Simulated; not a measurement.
This input for LaHg₂ in the AlB2-type structure was spoiled on purpose:

```yaml
crystal:
  lattice:
    - [5.09485720549, 2.886761786702e-11, 0.0]
    - [-2.54742860277, 4.412275768594, 0.0]
    - [0.0, 0.0, 3.5920432786]
  atoms:
    - { symbol: La, position: [0.0, 0.0, 0.0] }
    - { symbol: Hg, position: [0.3333333333333, 0.6666666666667, 0.5] }
    - { symbol: Hg, position: [0.6666666666667, 0.3333333333333, 0.5] }
basis:
  ecutwfc: 420
  ecutrho_ratio: 4
kpoints:
  mp_grid: { grid: [0, 10, 8] }
hamiltonian:
  xc: pbe
scf:
  occupations: { method: gaussian, width: 0.05 }
  max_iter: 75
output:
  forces: true
  stress: true
```

Launched as:
```sh
dft run input.yaml --threads 2 --pin off --max-ram 2662MiB --backend cpu --events-out ev --progress --plain --runs-dir out
```

What is wrong with it?

A k-mesh with a zero. Against the sound input: kpoints.mp_grid.grid: [10, 10, 8] → [0, 10, 8] (the cap on iterations is only a precaution).

What the program printed:

```
Error: invalid value for `kpoints.mp_grid.grid`: each dimension must be in 1..=255
```

The input was refused before any iteration. Run time: 0.08 s on 2 threads of Arm Neoverse N1, on a shared host, peak memory 0.082 GiB. The run before the change (PBE, 420 eV, 10×10×8 mesh) gave:

| run | P (GPa) | gap on the mesh (eV) | cell moment (μB) | largest force component (eV/Å) |
| --- | --- | --- | --- | --- |
| sound | 0.0 | metal | – | 0.000 |

The start was a prototype's sites filled with these elements; the Crystallography Open Database holds the compound in this structure.
